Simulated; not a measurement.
BeNi2: before and after

All numbers below come from DFT PBE, scalar-relativistic, plane waves, PAW. All cells share a 420 eV cutoff and Γ-centred k meshes spaced at most 0.3 Å⁻¹ (0.19 for metals, 2π included).

The start was the cubic Laves (C15) type (Fd-3m, No. 227), relaxed within its symmetry. A cell of 6 atoms (1 times the primitive one) was then disturbed at random, relaxed without symmetry and relaxed once more on a fine mesh. The k mesh leaves about 4 meV/atom of noise in metals.

Before:

Space group Fd-3m:1 (No. 227). a = 6.444 Å, b = 6.444 Å, c = 6.444 Å, α = 90.00°, β = 90.00°, γ = 90.00°
| atom | site | symmetry | x | y | z |
| --- | --- | --- | --- | --- | --- |
| Be | 8b | -43m | 0.0000 | 0.0000 | 0.5000 |
| Ni | 16c | .-3m | 0.1250 | 0.1250 | 0.1250 |

After:

Space group R32:H (No. 155). a = 4.206 Å, b = 4.206 Å, c = 11.599 Å, α = 90.00°, β = 90.00°, γ = 120.00°
```json
{"atom": "Be", "site": "6c", "symmetry": "3.", "x": "0.0000", "y": "0.0000", "z": "0.8326"}
{"atom": "Ni", "site": "9d", "symmetry": ".2", "x": "0.3301", "y": "0.0000", "z": "0.0000"}
{"atom": "Ni", "site": "3b", "symmetry": "32", "x": "0.6667", "y": "0.3333", "z": "0.8333"}
```

Question: Is this a distortion of the same structure or a reconstruction, and what lowers the energy?

Answer: A reconstruction, from Fd-3m (No. 227) to R32 (No. 155). Be–Ni bonds form, at 2.39 Å where the closest pair was 2.67 Å apart; each Ni has on average 7.5 Ni contacts in place of 6, longer on average (2.28 → 2.41 Å).

Question: What does it gain?

Answer: 389 meV/atom, with the volume going from 11.15 to 9.87 Å³/atom. Against the elements the energy goes from 0.20 to -0.19 eV/atom.

Cost: 4 runs of about 13 core-minutes in all, on Arm Neoverse V1 (shared hosts).